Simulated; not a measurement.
A generator proposed this cell of LaHfO.

```
La Hf O
1.0
     4.27396    0.00000    0.00000
    -2.13698    3.70136    0.00000
     0.00000    0.00000    7.78891
La Hf O
2 2 2
Direct
  0.00000 0.00000 0.50000
  0.00000 0.00000 0.00000
  0.66667 0.33333 0.25000
  0.33333 0.66667 0.75000
  0.33333 0.66667 0.25000
  0.66667 0.33333 0.75000
```

Computed with an electronic-structure code, DFT PBE, scalar-relativistic, plane waves, PAW. Plane waves to 420 eV, a k mesh through Γ of 6×6×2 on the computed 6-atom cell and Gaussian smearing (0.10 eV); no spin polarisation.

The zero of energy is the elements' standard structures at the same level (O₂ as a molecule); no fitted shifts are applied.

Question: Estimate its pressure, forces and energy as it stands.

Answer: The pressure is -4.2 GPa (the mean over three directions, positive in compression), the largest force is 0.00 eV/Å (symmetry fixes the atoms), and the energy is −0.41 eV/atom against the elements. The shortest distance is 2.47 Å.

Question: How much does it gain on relaxing, and where does it end?

Answer: Relaxing gains about 0.86 eV/atom (the start's value is from the coarse mesh, so the gain is rough) in 23 ionic steps and ends at −1.27 eV/atom on the finer mesh. The symmetry stays P6_3/mmc (No. 194). The volume per atom grows by 14.8 %, from 20.5 to 23.6 Å³. The shortest distance goes from 2.47 Å (Hf–O) to 2.05 Å (Hf–O). The ratio c/a of the conventional cell changes by a factor of 1.99. Conventional cell: a = 3.558 Å, c = 12.904 Å. La is surrounded by 6 La at 3.56 Å, 6 Hf at 3.82 Å and 6 O at 3.82 Å; Hf has 3 O at 2.05 Å, 6 Hf at 3.56 Å and 6 La at 3.82 Å; O has 3 Hf at 2.05 Å, 6 O at 3.56 Å and 6 La at 3.82 Å.

The last run used a 12×12×4 mesh (in the run's order of axes) for its 6-atom cell and Gaussian smearing of 0.10 eV. These runs have no spin–orbit coupling, which can matter for Hf. The relaxation can't lower the symmetry of the start. Symmetry constrained the relaxation, so the result can be a saddle point. Another cell of LaHfO relaxed alike, in P4/mmm, lies 0.50 eV/atom lower, so this cell isn't the stable form at this level.

Wall time of the runs, where recorded: PBE single point (6 atoms), 7.5 s; PBE cell relaxation (3 runs, 3 to 6 atoms), 98 s to 2.6 min each. They ran on one thread of Arm Neoverse V2. Launch command: `dft run input.yaml --threads 1 --pin off --max-ram 2560MiB --backend cpu --events-out ev --progress --plain --runs-dir out`. Each time covers all that its run computed. The hosts were shared, so the times are rough. The program was a development build.
